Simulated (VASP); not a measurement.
A run of VASP 6.6.1:

INCAR

```
PREC     = Accurate       # precision mode
ENCUT    = 520            # plane-wave cutoff, eV
EDIFF    = 1E-6           # SCF threshold, eV
ISMEAR   = -1             # smearing method
SIGMA    = 0.05           # smearing width, eV
LREAL    = Auto         
LASPH    = True           # aspherical terms in the spheres
NELM     = 100            # most SCF steps
ALGO     = Fast           # electronic algorithm
ISIF     = 2              # what is computed and relaxed
LWAVE    = False          # write WAVECAR
LCHARG   = False          # write CHGCAR
GGA      = PE             # functional
NBANDS   = 52             # bands
```

Contents of KPOINTS:

```
regular mesh
0
Gamma
  2 2 1
```

File POSCAR:

```
MgB9N9
1.0
    7.5300000000      0.0000000000      0.0000000000
   -3.7650000000      6.5211710000      0.0000000000
    0.0000000000      0.0000000000     13.0000000000
B N Mg
9 9 1
Direct
    0.0005775750      0.0012651102      0.0688443077
    0.0005739919      0.3346606001      0.0689744615
    0.0005640022      0.6679277387      0.0691172308
    0.3338748298      0.0012588230      0.0691001538
    0.3338829527      0.3346099957      0.0690593846
    0.3338555700      0.6679297323      0.0691416154
    0.6671728242      0.0012635767      0.0688580769
    0.6672137723      0.3346081555      0.0690551538
    0.6671993943      0.6679148576      0.0690638462
    0.2227679548      0.1123792031      0.0690298462
    0.2227657858      0.4457174946      0.0690435385
    0.2227668818      0.7790450519      0.0690732308
    0.5560990099      0.1123788964      0.0690358462
    0.5561006757      0.4457139676      0.0691015385
    0.5561009573      0.7790491922      0.0690059231
    0.8894398217      0.1123943844      0.0687031538
    0.8894399099      0.4457178013      0.0690346154
    0.8894365578      0.7790473521      0.0689788462
    0.8380601340     -0.0140810600      0.3777796923
```

Potentials or basis: VASP PAW PBE potentials, release 64 (B, N, Mg).

The run is started by

```bash
$ cat potpaw_PBE.64/B/POTCAR potpaw_PBE.64/N/POTCAR potpaw_PBE.64/Mg/POTCAR > POTCAR
$ mpirun -np 1 vasp_std > vasp.out
```

Hardware: 1 thread of Intel(R) Xeon(R) 6975P-C (Granite Rapids), with other jobs on the host.

Question: How long does it take, and how much memory?

Answer: It took 2.7 min on 1 thread of Intel(R) Xeon(R) 6975P-C (Granite Rapids) (shared host), peak memory 0.67 GiB. Counts: scf iterations 22, k points 4.
